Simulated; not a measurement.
# Orbital character of the bands of CdCl₂

```
Cd Cl
1.0
     0.00000    3.29362    3.29362
     3.29362    0.00000    3.29362
     3.29362    3.29362    0.00000
Cd Cl
1 2
Direct
  0.00000 0.00000 0.00000
  0.25000 0.25000 0.25000
  0.75000 0.75000 0.75000
```

Atom numbers follow the list: Cd1, Cl2, Cl3.

The cell was built from the fluorite type and relaxed in the same program, and has space group Fm-3m; it needn't be a known or the stable phase.

Computed with DFT, PBE, all-electron LAPW, scalar-relativistic.

Sampling and basis: a Γ-centred 11×11×11 k mesh, Fermi–Dirac smearing of 0.03 eV, basis error target 1 meV/atom, no spin polarisation.

Weights are projections on a minimal set of Löwdin-orthogonalised atomic shells, summed over atoms of an element; the rest lies outside that basis, and weights on diffuse cation s shells are inflated where empty shells are missing from it. Energies are in eV from the valence-band top.

Points: U (0.625, 0.250, 0.625), L (0.500, 0.500, 0.500).

| state | character |
| --- | --- |
| U, -13.59 eV | Cl 3s 99 % |
| U, -13.44 eV | Cl 3s 97 % |
| U, -7.03 eV | Cd 4d 97 % |
| U, -7.00 eV | Cd 4d 97 % |
| U, -6.93 eV | ? |
| U, -6.91 eV | Cd 4d 100 % |
| U, -6.82 eV | Cd 4d 97 % |
| U, -4.25 eV | Cl 3p 69 %, Cd 5s 28 % |
| U, -2.95 eV | Cl 3p 94 % |
| U, -2.90 eV | Cl 3p 97 % |
| U, -0.86 eV | Cl 3p 97 % |
| U, -0.46 eV | Cl 3p 97 % |
| U, -0.10 eV | Cl 3p 99 % |
| L, -13.59 eV | Cl 3s 92 %, Cd 5s 5 % |
| L, -13.51 eV | ? |
| L, -7.12 eV (×2) | ? |
| L, -6.90 eV (×2) | Cd 4d 100 % |
| L, -6.78 eV | Cd 4d 97 % |
| L, -3.12 eV | Cl 3p 64 %, Cd 5s 30 %, Cl 3s 5 % |
| L, -2.17 eV | ? |
| L, -2.00 eV (×2) | Cl 3p 97 % |
| L, -1.29 eV (×2) | Cl 3p 95 %, Cd 4d 5 % |

Question: Fill in "character" for the row "L, -2.17 eV".

Answer: Cl 3p 96 %.

Question: What belongs in the row "L, -7.12 eV (×2)", column "character"?

Answer: Cd 4d 95 %, Cl 3p 5 %.

Question: What belongs in the row "L, -13.51 eV", column "character"?

Answer: Cl 3s 98 %.

Question: Fill in "character" for the row "U, -6.93 eV".

Answer: Cd 4d 98 %.

Timing: the run behind this (3 atoms in its input) took 31 s of wall time on one thread (processor not recorded). The program was a development build.
